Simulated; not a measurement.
# Which arrangement of a defect in cubic perovskite LiBaF3 is lowest?

Calculated with an electronic-structure code (density functional theory, PAW, plane waves); no spin–orbit coupling unless a column names it. Supercell Ba8HLi8F24, charge +1, a = 7.917 Å, b = 7.917 Å, c = 7.917 Å, α = 90.00°, β = 90.00°, γ = 90.00°, the single k point (¼, ¼, ¼) without its symmetry partners. All starts hold the same atoms, so total energies compare directly. Each was relaxed with PBEsol in a fixed cell; other functionals are single points on PBEsol atoms.

Starts (places in fractions of the cell):
- start 1: H started on a Li site and Li started in the widest void, 2.80 Å apart on the ideal sites at (0.250, 0.250, 0.250; 0.000, 0.250, 0.000)
- start 2: an added H started as a split pair with a F atom at (0.250, 0.250, 0.500)
- start 3: H started on a F site and F started in the widest void, 3.43 Å apart on the ideal sites at (0.250, 0.250, 0.500; 0.000, 0.000, 0.250)
- start 4: H started midway between two neighbours at (0.375, 0.375, 0.500)
- start 5: H started at a second open point at (0.500, 0.750, 0.500)
- start 6: an added H started as a split pair with a Li atom at (0.250, 0.250, 0.250)
- start 7: H started in the widest void at (0.250, 0.500, 0.500)

Which start is likely to end lowest, and by about how much?

All starts ended in one structure, by their energies and neighbours.

```tsv
start	PBEsol energy above the lowest (eV)	HSE06 energy above the lowest (eV)	moment (μB; PBEsol, HSE06)	nearest atoms at the end (Å)
start 1	0.00	0.00	0 (no spin)	F 1.14, F 1.14, Li 1.81, F 2.44
start 2	0.00	0.00	0 (no spin)	F 1.14, F 1.14, Li 1.81, F 2.44
start 3	0.00	0.00	0 (no spin)	F 1.14, F 1.14, Li 1.81, F 2.44
start 4	0.00	0.00	0 (no spin)	F 1.14, F 1.14, Li 1.81, F 2.44
start 5	0.00	0.00	0 (no spin)	F 1.14, F 1.14, Li 1.81, F 2.44
start 6	0.00	0.00	0 (no spin)	F 1.14, F 1.14, Li 1.81, F 2.44
start 7	0.00	0.00	0 (no spin)	F 1.14, F 1.15, Li 1.81, F 2.44
```

In start 1, start 3, start 4, start 5, start 7 an atom moved over 1.2 Å, so the end is another structure than the start's name says.

Nearest atoms count from the first placed atom, else from the first vacant site. Each end is a point of small forces, not tested as a minimum, and a lower structure may exist that no start reached. The ideal cubic host may itself distort, and open points of one kind can be equal by symmetry.

Cost: 14 timed runs behind this (inputs of 41 atoms) took 9.5 to 62 s of wall time each (median 28 s), on 7 to 8 threads of Arm Neoverse V2, plus one NVIDIA GB300 GPU for 6 of the runs. Among them: PBEsol relaxation (6 runs), 10 to 38 s each on 7 to 8 threads, plus one NVIDIA GB300 GPU for 3 of the runs; HSE06 single point (7 runs), 9.5 to 62 s each on 7 to 8 threads, plus one NVIDIA GB300 GPU for 3 of the runs. Launch command of the longest: `dft run in.yaml --threads 7 --pin off --max-ram 13300MiB --runs-dir r --events-out ev --progress --plain`. Each time covers all that its run computed. The machines were shared, and the program was a development build.
